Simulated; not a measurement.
Ti started on a Sn site and a P vacancy, 7.39 Å apart on the ideal sites in chalcopyrite ZnSnP2, 63 atoms, charge 0

All numbers come from an electronic-structure code (PAW, plane waves, no spin–orbit coupling) at the single k point (¼, ¼, ¼) without its symmetry partners. The atoms were relaxed with PBEsol in a fixed cell; other functionals are single points on those atoms unless said otherwise. The valence top and gap of the host come from its small cell on a dense mesh, with the band extrema sought between the mesh points, lined up by the mean potential, PBEsol gap 0.80 eV, r²SCAN gap 1.29 eV.

Cell: a = 11.244 Å, b = 11.244 Å, c = 11.281 Å, α = 90.00°, β = 90.00°, γ = 90.00°.

Nearest atoms after relaxation, from the placed atom (for vacancies from the middle of the vacant sites): P at 2.39 Å, P at 2.39 Å, P at 2.39 Å, P at 2.40 Å.

Chemical potentials μ are those of reference phases of the elements at zero temperature by the same functional (the usual solids, diamond for C, grey Sn, and the molecules H2, N2, O2, F2, Cl2, Br2 and S8).

| functional | E(defect) − E(host) − Σ nμ + q·E_VBM (eV) | monopole (eV) | alignment (eV) | formation energy at E_F = VBM (eV) | moment (μB) | wall time, shared host |
| --- | --- | --- | --- | --- | --- | --- |
| PBEsol | 1.45 | 0.00 | 0.00 | 1.45 | 1.0 | 61 s on NVIDIA H100 (relaxation) |

Q: Estimate the formation energy and moment that r²SCAN gives on these atoms.

A: 1.20 eV at E_F = VBM, moment 1.0 μB.

r²SCAN one-electron levels near the gap (the ten most localised at most), from the host's valence top:

| level (eV) | spin | filling | atoms sharing it | element of the atom with most weight |
| --- | --- | --- | --- | --- |
| 0.32 | up | 1.00 | 11.8 | Sn |
| 0.77 | down | 0.00 | 12.4 | Sn |
| 0.85 | up | 0.00 | 3.1 | Ti |
| 0.86 | down | 0.00 | 3.5 | Ti |
| 1.08 | up | 0.00 | 2.7 | Ti |
| 1.09 | down | 0.00 | 2.7 | Ti |
| 1.36 | down | 0.00 | 16.8 | Ti |
| 1.48 | up | 0.00 | 14.4 | Ti |
| 1.50 | down | 0.00 | 16.9 | Ti |
| 1.58 | up | 0.00 | 11.1 | Ti |

All elements are taken at their own reference at once; growth conditions shift these energies, within the limits that competing phases set.

One k point and a cell of this size can leave errors of several tenths of an eV in such numbers.
